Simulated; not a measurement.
# GeS: a single-point run

Aim: a sound single-point run of GeS. The structure is shown as the input types it. The cell is built on a prototype (rocksalt) and needn't be the phase found in nature.

Method: density functional or hybrid calculation with the settings of its input, plane waves (as first typed).

2 further runs of the same task are left out: 2 that didn't finish.

### Step 1. The system as given

Symmetry: Fm-3m, No. 225, cubic system. Conventional cell: a = 5.393 Å, b = 5.393 Å, c = 5.393 Å, α = 90.00°, β = 90.00°, γ = 90.00°. Ge (site symmetry m-3m) has 6 S at 2.70 Å as nearest neighbours. S (site symmetry m-3m) is surrounded by 6 Ge at 2.70 Å.

Coordinates:

```cif
data_structure
_symmetry_space_group_name_H-M 'Fm-3m'
_symmetry_Int_Tables_number 225
_cell_length_a 5.3934
_cell_length_b 5.3934
_cell_length_c 5.3934
_cell_angle_alpha 90.000
_cell_angle_beta 90.000
_cell_angle_gamma 90.000
_cell_volume 156.89
loop_
_atom_site_label
_atom_site_type_symbol
_atom_site_symmetry_multiplicity
_atom_site_Wyckoff_symbol
_atom_site_fract_x
_atom_site_fract_y
_atom_site_fract_z
_atom_site_occupancy
Ge1 Ge 4 a 0.00000 0.00000 0.00000 1
S1 S 4 b 0.50000 0.00000 0.00000 1
```

### Step 2. The calculation

input.yaml

```yaml
crystal:
  lattice:
    - [0.0, 2.6967186097, 2.6967186097]
    - [2.6967186097, 0.0, 2.6967186097]
    - [2.6967186097, 2.6967186097, 0.0]
  atoms:
    - { symbol: Ge, position: [0.0, 0.0, 0.0] }
    - { symbol: S, position: [0.5, 0.5, 0.5] }
kpoints:
  mp_grid: { grid: [4, 4, 4] }
hamiltonian:
  xc: hse06
scf:
  occupations: { method: fixed }
  n_extra_bands: 4
  max_iter: 66
output:
  forces: true
  stress: true
  eigenvalues: true
basis:
  ecutwfc: 80
```

Command:

```bash
> dft run input.yaml --threads 4 --pin off --max-ram 3686MiB --backend cpu --events-out ev --progress --plain --runs-dir out
```

What happens when this is run?

The run converged and reported no error, with warnings (cutoff below recommended, metallic iterate, stress exchange threshold loose). It gives a pressure of -271 GPa, which is large.

Look at the input: basis.ecutwfc is 80. With so few plane waves the basis is incomplete by a wide margin. The potentials' recommended cutoff is 420 eV.

Run again and compare: delete basis.ecutwfc (the default then holds).

Of two timed runs behind this (inputs of 2 atoms), the shorter needed 9.5 s of wall time and the longer 24 s, on 4 threads (processor not recorded). For example: HSE06 single point, 24 s. The program was a development build.
